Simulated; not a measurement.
Steps from a short run of molecular dynamics on a 2×2×1 supercell (12 atoms) of WSe2 (CdI2 type), relaxed with r2SCAN+rVV10; forces from PBEsol, 3×3×2 mesh, Fermi-Dirac smearing of 0.039 eV, a Nosé-Hoover thermostat at fixed volume, set at 450 K. Computed, non-magnetic; the trajectory is short and the cell small, so nothing here is a converged average. The structure comes from a prototype and may be hypothetical.

Cell vectors in Å:
```
 6.6307  0.0000  0.0000
-3.3153  5.7423  0.0000
 0.0000  0.0000  6.5192
```

**Question.** At 6 fs the positions in Å are
```
W    0.002   0.020  -0.010
Se   0.006   1.901   1.685
Se   1.645   0.956   4.840
W   -1.652   2.856   0.019
Se  -1.658   4.781   1.678
Se  -0.023   3.824   4.833
W    3.309   0.009  -0.006
Se   3.336   1.906   1.680
Se   4.982   0.971   4.840
W    1.649   2.865   0.003
Se   1.660   4.778   1.669
Se   3.328   3.836   4.838
```
What are the forces, and how far does the free energy (smearing included) lie above that of step 0, with the atoms on their sites?

**Answer.** 0.8 meV an atom; forces in eV/Å:
```
W   -0.029   0.155   0.173
Se   0.050   0.078   0.179
Se   0.168   0.083  -0.179
W    0.188  -0.089  -0.320
Se   0.017   0.069  -0.080
Se   0.215   0.040   0.172
W    0.031   0.038   0.062
Se  -0.257   0.015   0.078
Se  -0.143  -0.121  -0.089
W   -0.101  -0.200  -0.191
Se  -0.021   0.054  -0.055
Se  -0.120  -0.121   0.248
```

**Question.** At 9 fs the positions in Å are
```
W    0.004   0.030  -0.015
Se   0.009   1.894   1.689
Se   1.639   0.955   4.839
W   -1.649   2.848   0.029
Se  -1.658   4.779   1.679
Se  -0.034   3.822   4.828
W    3.306   0.014  -0.009
Se   3.347   1.902   1.682
Se   4.987   0.978   4.838
W    1.644   2.861   0.005
Se   1.662   4.774   1.664
Se   3.333   3.840   4.836
```
What are the forces, and how far does the free energy (smearing included) lie above that of step 0, with the atoms on their sites?

**Answer.** 1.8 meV an atom; forces in eV/Å:
```
W   -0.048   0.235   0.262
Se   0.075   0.112   0.248
Se   0.254   0.125  -0.252
W    0.286  -0.138  -0.473
Se   0.024   0.100  -0.138
Se   0.316   0.060   0.272
W    0.047   0.064   0.092
Se  -0.383   0.019   0.102
Se  -0.212  -0.176  -0.115
W   -0.153  -0.306  -0.274
Se  -0.029   0.079  -0.100
Se  -0.176  -0.175   0.375
```

**Question.** At 24 fs the positions in Å are
```
W    0.009   0.083  -0.037
Se   0.026   1.864   1.716
Se   1.614   0.956   4.826
W   -1.632   2.808   0.071
Se  -1.657   4.771   1.679
Se  -0.082   3.813   4.811
W    3.292   0.037  -0.023
Se   3.389   1.881   1.693
Se   5.004   1.008   4.828
W    1.621   2.842   0.009
Se   1.668   4.758   1.642
Se   3.359   3.855   4.836
```
What are the forces, and how far does the free energy (smearing included) lie above that of step 0, with the atoms on their sites?

**Answer.** 7.5 meV an atom; forces in eV/Å:
```
W   -0.129   0.557   0.688
Se   0.158   0.250   0.494
Se   0.641   0.277  -0.565
W    0.754  -0.342  -1.099
Se   0.034   0.210  -0.398
Se   0.711   0.160   0.667
W    0.112   0.203   0.211
Se  -0.910   0.039   0.203
Se  -0.498  -0.392  -0.209
W   -0.425  -0.778  -0.548
Se  -0.039   0.187  -0.282
Se  -0.408  -0.369   0.837
```

Overlapping bands make a metal at that level, for which these meshes are coarse; small forces, stresses and energy differences are uncertain. A small overlap in a semilocal functional can be an artefact that a hybrid or GW lifts.

Cost: the PBEsol dynamics run behind this (12 atoms in its input) took 2.9 min (wall time) on 4 threads of Arm Neoverse N1. Launch command: `dft run input.yaml --threads 4 --pin off --max-ram 3686MiB --backend cpu --events-out ev --progress --plain --runs-dir out`. The host was shared with other jobs. The program was a development build.
